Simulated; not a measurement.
The elements of this relaxed trial crystal are hidden behind letters.

```
lattice vectors (Å)
   4.1991    0.0000    0.0000
   0.0000    4.1991    0.0000
   0.0000    0.0000    6.0124
fractional positions
X 0.0000 0.0000 0.0000
Z 0.5000 0.5000 0.5000
Q 0.0000 0.5000 0.2270
Q 0.5000 0.0000 0.7730
```

Theory: DFT PBE, scalar-relativistic, plane waves, PAW. Cutoff 420 eV, Γ-centred 6×6×6 mesh (4-atom cell), Gaussian smearing of 0.02 eV, no spin polarisation.

```
Space group                              : P-4m2 (No. 115)
Conventional cell                        : a = 4.199 Å, c = 6.012 Å
Volume per atom                          : 26.50 Å³
Density                                  : 5.26 g/cm³
Formation energy                         : −0.659 eV/atom
Gap on the 6×6×6 mesh of the 4-atom cell : 0.70 eV
```

Energies are uncorrected and count from the elements' standard states at the same level.

Task: X is a d-block element of period 4, Z is a d-block element of period 5 and Q is a p-block element of period 4. Which elements are they?

Result: X = Zn, Z = Cd, Q = Se, so the formula is ZnCdSe2. Density times volume gives a mean mass of 5.26 × 26.50/1.6605 = 83.9 u per atom, and this set has 83.9 u. Zn is surrounded by 4 Se at 2.50 Å; around Cd lie 4 Se at 2.66 Å; Se has 2 Zn at 2.50 Å and 2 Cd at 2.66 Å. Other sets within the hints have nearly the same mass, so mass alone doesn't settle it; this one was computed.

Kohn–Sham gaps at this level usually fall short of measured ones. A later test with randomly moved atoms came back to the same energy, though modes that don't fit the test's cell weren't probed.

Cost: of two of the runs behind this (PBE cell relaxation; inputs of 4 atoms), the shorter needed 18 s of wall time and the longer 65 s, on one thread of Arm Neoverse V2. Launch command: `dft run input.yaml --threads 1 --pin off --max-ram 2560MiB --backend cpu --events-out ev --progress --plain --runs-dir out`. The hosts were shared with other jobs. The program was a development build.
